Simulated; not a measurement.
## Calculated 17O NMR of the central transition for ThSiO4

Cell: a measured structure from the Crystallography Open Database (COD) whose atoms were relaxed with PBE, the cell held.

Space group P2_1/c (No. 14); a = 6.4972, b = 6.9659, c = 8.0777 Å, β = 125.89°.

```csv
site,Wyckoff,site symmetry,x,y,z
Th,4e,1,0.6836,0.6543,0.7825
Si,4e,1,0.1895,0.6629,0.8019
O9,4e,1,0.6063,0.3405,0.6108
O13,4e,1,0.8956,0.7857,0.1189
O17,4e,1,0.8456,0.3931,0.0191
O21,4e,1,0.6771,0.9975,0.7498
```

One atom of each set is listed.

Computed with an electronic-structure code: DFT, r2SCAN, plane waves and PAW, scalar-relativistic, 500 eV cutoff, Γ-centred 4×3×3 k-points, Fermi–Dirac smearing 0.02 eV.

17O has I = 5/2 and Q = -25.58 mb (Pyykkö 2018); at 23.5 T its Larmor frequency is ν₀ = 135.7 MHz. Only the quadrupole interaction is simulated: positions count from each site's isotropic chemical shift, and J coupling is left out, as are shift anisotropy and dipolar coupling, which fast spinning averages.

Q: What does the 17O spectrum (fast magic-angle spinning) show for each site?

A: 

```
site                               first shell  C_Q (MHz)     η  P_Q (MHz)  δ_QIS (ppm)  breadth (kHz)
  O9  1 Si at 1.64 Å; also 3 Th at 2.48–2.81 Å      -1.99  0.33       2.02        -1.33          0.416
 O13  1 Si at 1.63 Å; also 2 Th at 2.39–2.44 Å      -2.61  0.56       2.75        -2.46          0.774
 O17  1 Si at 1.64 Å; also 3 Th at 2.39–3.27 Å      -2.12  0.53       2.21        -1.60          0.503
 O21  1 Si at 1.64 Å; also 2 Th at 2.40–2.46 Å      -2.79  0.45       2.88        -2.71          0.853
```

δ_QIS = −(ν_Q²/30ν₀²)[I(I+1) − 3/4](1 + η²/3) × 10⁶ ppm with ν_Q = 3|C_Q|/[2I(2I−1)]; it falls as 1/B₀² in ppm, and the breadth as 1/B₀ in kHz.

At O9, O13, O17 and O21 V_zz points along its bond to Si (within 8°) in each case.

The largest force is 0.5 eV/Å, so the atoms aren't at the calculated equilibrium and relaxing them would move these values.

Timing: a run of the calculation behind this (24 atoms in its input) needed 1.8 min of wall time on one thread of Arm Neoverse V2. Launch command: `dft run input.yaml --threads 1 --pin off --max-ram 3072MiB --backend cpu --events-out ev --progress --plain --runs-dir out`. The host was shared, so the time is rough. The program was a development build.
